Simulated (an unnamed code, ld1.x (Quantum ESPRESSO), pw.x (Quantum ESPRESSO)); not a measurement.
From atom to crystal: RRKJ potential for phosphorus

| Item | Value |
| --- | --- |
| Element | P |
| Generator | ld1.x (Quantum ESPRESSO) 7.5 |
| Type | norm-conserving RRKJ (Kleinman–Bylander form) |
| Functional | PBE |
| Relativity | scalar-relativistic |
| Frozen core | [Ne] |
| Valence charge | 5 |
| Reference configuration | 3s2 3p3 |
| Partial waves | 3p (bound): rc 1.40 bohr; 3d channel at 0.35 Ry: rc 1.45 bohr; 3s (bound): rc 1.25 bohr |
| Local potential | the s channel |
| Core correction | a·sin(br)/r model core, default radius (core density twice the valence density) |
| rho0 | 0.02 |

Crystal test: bcc P in pw.x 7.5, no spin, 15³ k-points, Fermi–Dirac smearing 0.01 Ry, cutoffs 120/480 Ry. The lattice is a test structure that the element need not adopt, and mesh and smearing are coarse.

pw.x input:

```
&control
  calculation='scf', prefix='x', pseudo_dir='./', outdir='./tmp', tstress=.true., disk_io='low'
/
&system
  ibrav=0, nat=1, ntyp=1, ecutwfc=120, ecutrho=480, nbnd=9,
  occupations='smearing', smearing='fd', degauss=0.01
/
&electrons
  conv_thr=1e-09, mixing_beta=0.4, electron_maxstep=70
/
ATOMIC_SPECIES
P 1.0 P.UPF
CELL_PARAMETERS angstrom
  -1.52934798 1.52934798 1.52934798
  1.52934798 -1.52934798 1.52934798
  1.52934798 1.52934798 -1.52934798
ATOMIC_POSITIONS crystal
P 0.0000 0.0000 0.0000
K_POINTS automatic
15 15 15 0 0 0
```

```bash
pw.x < P.scf.in > P.scf.out
```

Q: How does the run end?

A: It converges; the pressure is -0.89 GPa against -0.58 GPa from all-electron LAPW.  The log shows:

```
     lattice parameter (alat)  =       5.0057  a.u.
     unit-cell volume          =      96.5552 (a.u.)^3
     number of electrons       =         5.00
     number of Kohn-Sham states=            9
     kinetic-energy cutoff     =     120.0000  Ry
     charge density cutoff     =     480.0000  Ry
     scf convergence threshold =      1.0E-09
     Exchange-correlation= PBE
     number of k points=   120  Fermi-Dirac smearing, width (Ry)=  0.0100
     iteration #  1     ecut=   120.00 Ry     beta= 0.40
     total energy              =     -15.51281773 Ry
     estimated scf accuracy    <       0.00221140 Ry
     iteration #  2     ecut=   120.00 Ry     beta= 0.40
     total energy              =     -15.51274328 Ry
     estimated scf accuracy    <       0.00064623 Ry
     iteration #  3     ecut=   120.00 Ry     beta= 0.40
     total energy              =     -15.51279213 Ry
     estimated scf accuracy    <       0.00001141 Ry
     iteration #  4     ecut=   120.00 Ry     beta= 0.40
     total energy              =     -15.51279314 Ry
     estimated scf accuracy    <       0.00000002 Ry
     iteration #  5     ecut=   120.00 Ry     beta= 0.40
     total energy              =     -15.51279317 Ry
     estimated scf accuracy    <          1.8E-09 Ry
     iteration #  6     ecut=   120.00 Ry     beta= 0.40
     total energy              =     -15.51279317 Ry
     estimated scf accuracy    <          1.2E-09 Ry
     iteration #  7     ecut=   120.00 Ry     beta= 0.40
     the Fermi energy is    11.2357 ev
!    total energy              =     -15.51279317 Ry
     estimated scf accuracy    <          3.6E-11 Ry
     smearing contrib. (-TS)   =      -0.00214811 Ry
     The total energy is F=E-TS. E is the sum of the following terms:
     one-electron contribution =       5.94962119 Ry
     hartree contribution      =       0.21019683 Ry
     xc contribution           =      -5.93009993 Ry
     ewald contribution        =     -15.74036315 Ry
     convergence has been achieved in   7 iterations
          total   stress  (Ry/bohr**3)                   (kbar)     P=       -8.86
```

Run time: one of the runs behind this took 0.97 s on one thread of Arm Neoverse V1. The host was shared with other jobs.
